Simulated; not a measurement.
## 5 guesses for Ti3Si2 and where they end

Computed with DFT PBE, scalar-relativistic, plane waves, PAW. All cells share a 420 eV cutoff and Γ-centred k meshes spaced at most about 0.3 Å⁻¹ (about 0.25 or finer for metals, 2π included). No spin polarisation in the final relaxations.

Each guess was relaxed in cell and atoms at zero pressure, within the symmetry of its start. All energies are static (0 K, no zero-point motion). Coordination counts Si atoms around Ti (those within 1.25 times the shortest such distance or 1.15 times the sum of covalent radii, 1.27 where that leaves under three; a plus sign parts nearer from farther groups; a slash parts the counts of unlike sites).

```csv
guess,made from,start group,V start (Å³/atom),end group,V end (Å³/atom),coordination at the end,gap on mesh (eV),E over the lowest end (meV/atom)
1,Ho3Ru2 type,P6_3/m,17.0,P6_3/m,16.3,Ti 5,0,0
2,Nd2O3 type,P321,13.4,P-62m,17.9,Ti 4,0,327
3,Fe3Ge2 type,P-6m2,13.8,?,?,?,?,?
4,random cell,Pm-3m,17.6,Pm-3m,18.8,Ti 2+4,0,635
5,Mg3Sb2 type,P-3m1,17.3,P-3m1,17.0,Ti 5/6,0,14
```

Guess 3 as it starts:

```
Ti Si
1.0
     4.01682    0.00000    0.00000
    -2.00841    3.47867    0.00000
     0.00000    0.00000    4.93251
Ti Si
3 2
Direct
  0.00000 0.00000 0.74540
  0.00000 0.00000 0.25460
  0.66667 0.33333 0.00000
  0.66667 0.33333 0.50000
  0.33333 0.66667 0.00000
```

Question: Predict the end of this guess and its energy over the lowest end.

Answer: It ends in space group P-6m2 (No. 187), with a = 4.314 Å, c = 5.430 Å, 17.5 Å³/atom and no gap. It lies 154 meV/atom over the lowest end, above guess 5 and below guess 2. Counting Si atoms around Ti, this end has Ti 3+2/6 and the lowest (guess 1) has Ti 5. The lowest (guess 1) holds Si–Si chains (shortest 2.23 Å); in this end the shortest Si–Si distance is 3.68 Å.

```cif
data_structure
_symmetry_space_group_name_H-M 'P-6m2'
_symmetry_Int_Tables_number 187
_cell_length_a 4.3136
_cell_length_b 4.3136
_cell_length_c 5.4296
_cell_angle_alpha 90.000
_cell_angle_beta 90.000
_cell_angle_gamma 120.000
_cell_volume 87.49
loop_
_atom_site_label
_atom_site_type_symbol
_atom_site_symmetry_multiplicity
_atom_site_Wyckoff_symbol
_atom_site_fract_x
_atom_site_fract_y
_atom_site_fract_z
_atom_site_occupancy
Ti1 Ti 2 g 0.00000 0.00000 0.76077 1
Ti2 Ti 1 e 0.66667 0.33333 0.00000 1
Si1 Si 1 f 0.66667 0.33333 0.50000 1
Si2 Si 1 c 0.33333 0.66667 0.00000 1
```

Energies over the elements count from the elements' standard structures at the same level, with no fitted energy shifts.

Question: Is the lowest end bound against the elements?

Answer: Yes: its formation energy is −0.38 eV/atom. Whether it is stable depends on the other phases of the system, which aren't compared here.

For metals, differences of a few meV/atom aren't resolved. A magnetic state wasn't ruled out in cells without spin, among them P-6m2. Cells relaxed within their symmetry can be saddle points. A lower structure may well exist outside this small set. Some structure types and database cells were kept out of the candidates from the start, so a known form may be missing.

Across all five ends the energy rises with the volume per atom, from 16.3 to 18.8 Å³. This suggests that efficient packing, with good overlap between Ti 3d and Si 3p states, matters more than the Ti–Si coordination number, which follows no such order. The absence of a gap fits the electron count: even if Si were fully reduced, Ti would keep d electrons for metallic bonding.

Si–Si bonds are therefore not required by valence, and guess 3 does without them. The chains in the lowest end, at 2.23 Å, are somewhat shorter than an ordinary Si–Si single bond, so the Ti framework probably compresses them. Their presence alone doesn't prove that they cause the energy advantage, since packing changes too.

The formation energy of −0.38 eV/atom shows binding, but it is modest for a titanium silicide. Known neighbours such as Ti5Si3 are considerably more exothermic, so this Ti3Si2 structure would probably decompose into them, and the small candidate set is the likeliest reason for the weak binding.

Cost: 5 of the runs behind this (PBE cell relaxation; inputs of 5 to 10 atoms) needed 33 s to 3.7 min of wall time each (median 3.2 min), on one thread of Intel Xeon at 2.5 GHz (Skylake/Cascade Lake). Launch command: `dft run input.yaml --threads 1 --pin off --max-ram 2560MiB --backend cpu --events-out ev --progress --plain --runs-dir out`. The hosts were shared, and the program was a development build.
